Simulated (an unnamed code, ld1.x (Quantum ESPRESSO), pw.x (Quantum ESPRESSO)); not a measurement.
## What a changed setting does to a pw.x run (bcc Os)

Potential: PAW, ld1.x (Quantum ESPRESSO) 7.5, PBEsol; core [Kr] 4d10 4f14 5s2, reference 5p6 5d6 6s2 6p0; waves: 6s (bound): rcut 2.40, rcutus 2.75 bohr; 6s channel at 0.45 Ry: rcut 2.40, rcutus 2.75 bohr; 5p (bound): rcut 1.55, rcutus 1.60 bohr; 6p (bound, empty): rcut 1.55, rcutus 1.60 bohr; 5d (bound): rcut 2.05, rcutus 2.30 bohr; 5d channel at 1.9 Ry: rcut 2.05, rcutus 2.30 bohr; 5f channel at -0.1 Ry: rcut 1.60, rcutus 2.20 bohr; 5f channel at 0.3 Ry: rcut 1.60, rcutus 2.20 bohr; local part: all-electron potential smoothed inside 2.75 bohr (lloc = -2); core correction: Bessel-smoothed model core, default radius (core density twice the valence density); augmentation: PSQ, inside the norm-conserving radii.

The reference run (k-mesh 15³, cutoffs 75/600 Ry, Fermi–Dirac 0.01 Ry, mixing_beta 0.4, conv_thr 1e-9, no spin) gives 3.24 GPa at 14.348 Å³/atom, where all-electron LAPW gives 0.50 GPa. This run, with its own iteration cap, changes smearing to fermi, a wrong or extreme entry chosen on purpose.

```
&control
  calculation='scf', prefix='x', pseudo_dir='./', outdir='./tmp', tstress=.true., disk_io='none'
/
&system
  ibrav=0, nat=1, ntyp=1, ecutwfc=75, ecutrho=600, nbnd=15,
  occupations='smearing', smearing='fermi', degauss=0.01
/
&electrons
  conv_thr=1e-09, mixing_beta=0.4, electron_maxstep=70
/
ATOMIC_SPECIES
Os 1.0 Os.UPF
CELL_PARAMETERS angstrom
  -1.53077182 1.53077182 1.53077182
  1.53077182 -1.53077182 1.53077182
  1.53077182 1.53077182 -1.53077182
ATOMIC_POSITIONS crystal
Os 0.0000 0.0000 0.0000
K_POINTS automatic
15 15 15 0 0 0
```

```bash
pw.x < Os.scf.in > Os.scf.out
```

Question: How does the run end?

Answer: It stops with "set_occupations: smearing fermi unknown".

```
Error in routine  set_occupations (1):
      smearing fermi unknown
```

Cost: one of the runs behind this took 2.2 s (wall time) on one thread of Arm Neoverse V2. The host was shared, so the time is rough.
